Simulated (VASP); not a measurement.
A run of VASP 6.6.1 is set up as follows.

File INCAR:

```
SYSTEM = Te2W
PREC     = Accurate       ! precision mode
ENCUT    = 520            ! plane-wave cutoff, eV
EDIFF    = 1E-7           ! SCF threshold, eV
ISMEAR   = 0              ! smearing method
SIGMA    = 0.01           ! smearing width, eV
LREAL    = .False.        ! projectors in reciprocal space
LASPH    = .True.         ! aspherical terms in the spheres
NELM     = 100            ! most SCF steps
ALGO     = Normal         ! electronic algorithm
ISIF     = 2              ! what is computed and relaxed
LWAVE    = .False.        ! write WAVECAR
LCHARG   = .False.        ! write CHGCAR
GGA      = PE             ! functional
NBANDS   = 35             ! bands
```

The input KPOINTS:

```
regular mesh
0
Gamma
  6 6 2
  0 0 0
```

File POSCAR:

```
Te2W
1.0
    3.5393355524      0.0000000000      0.0000000000
   -1.7696677762      3.0651545009      0.0000000000
    0.0000000000      0.0000000000     14.2055286971
W Te
2 4
Direct
    0.3333333333      0.6666666667      0.2500000000
    0.6666666667      0.3333333333      0.7500000000
    0.6666666667      0.3333333333      0.3766741150
    0.6666666667      0.3333333333      0.1233258850
    0.3333333333      0.6666666667      0.8766741150
    0.3333333333      0.6666666667      0.6233258850
```

Potentials or basis: VASP PAW PBE potentials, release 64 (W_sv, Te).

Launch:

```console
$ cat potpaw_PBE.64/W_sv/POTCAR potpaw_PBE.64/Te/POTCAR > POTCAR
$ mpirun -np 1 vasp_std > vasp.out
```

Problem. What does it give for the largest force?

Solution. 0.292 eV/Å.

Problem. Estimate the pressure.

Solution. 2.5 GPa.

Forces on the atoms (eV/Å):
```
W    0.000  0.000  0.000
W    0.000  0.000  0.000
Te   0.000  0.000  0.292
Te   0.000  0.000 -0.292
Te   0.000  0.000  0.292
Te   0.000  0.000 -0.292
```

Caveat: this functional lacks dispersion, which binds the layers, so the pressure and a relaxed spacing across them are unreliable.

Timing: the PBE single point behind this (6 atoms in its input) took 50 s of wall time on one MPI rank of Intel Xeon 6975P-C (Granite Rapids). The host was shared with other jobs, which can slow a run.
